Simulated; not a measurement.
## Calculated coordination and 17O quadrupole coupling for WO₂ under strain

Cell: a diffraction structure from the COD, relaxed with PBE at fixed cell and then changed (z compressed by 2 %, ions relaxed).

```xyz
12
Lattice="5.5769 0.0000 0.0000 0.0000 4.8986 0.0000 -2.8900 0.0000 4.7742" Properties=species:S:1:pos:R:3 pbc="T T T"
W     1.2408    4.8624    0.0746
W     2.8910    2.4131    2.3125
W     1.4460    0.0362    4.6996
W    -0.2042    2.4855    2.4617
O    -0.0477    1.0346    1.1696
O     4.1796    3.4839    1.2175
O     2.7346    3.8640    3.6046
O    -1.4927    1.4147    3.5567
O     1.3172    3.3748    1.3838
O     2.8147    0.9255    1.0033
O     1.3696    1.5238    3.3904
O    -0.1278    3.9731    3.7709
```

Atom numbers follow the list; atoms alike are taken as one site, whose name carries the number of the first.

Method: Kohn–Sham DFT, PBE, plane waves and PAW, scalar-relativistic, collinear spin, 420 eV cutoff, Γ-centred 8×8×8 k-points, Fermi–Dirac smearing 0.05 eV. Start moments as typed (μB): 2 on each W, none on the rest.

Q(17O) = -25.58 mb.

Question: Rank these O sites by |C_Q|, smallest first.
A. O5: 3 W at 1.95–2.00 Å; also 1 W at 3.19 Å
B. O9: 3 W at 1.98–2.07 Å; also 1 W at 3.33 Å

Answer: B (1.63 MHz, η = 0.57), A (1.89 MHz, η = 0.63).

At O9 V_zz stands upright on the plane through its three neighbours (within 1°).

The run finds no gap above 0.1 eV (a metal, or nearly one), so the gradients can move by 10 % or more with the k-mesh. Without spin–orbit coupling the gradients at and beside W can be off by some per cent, at some sites by more. At this changed cell the PBE pressure is 12 GPa. The start moments die out, and the run ends without spin.

Cost: the run behind this (12 atoms in its input) needed 3.2 min on 4 threads of Arm Neoverse V2, with a peak memory of 2.5 GiB. The command was `dft run input.yaml --threads 4 --pin off --max-ram 8192MiB --backend cpu --events-out ev --progress --plain --runs-dir out`. The host was shared, so the time is rough. The program was a development build.
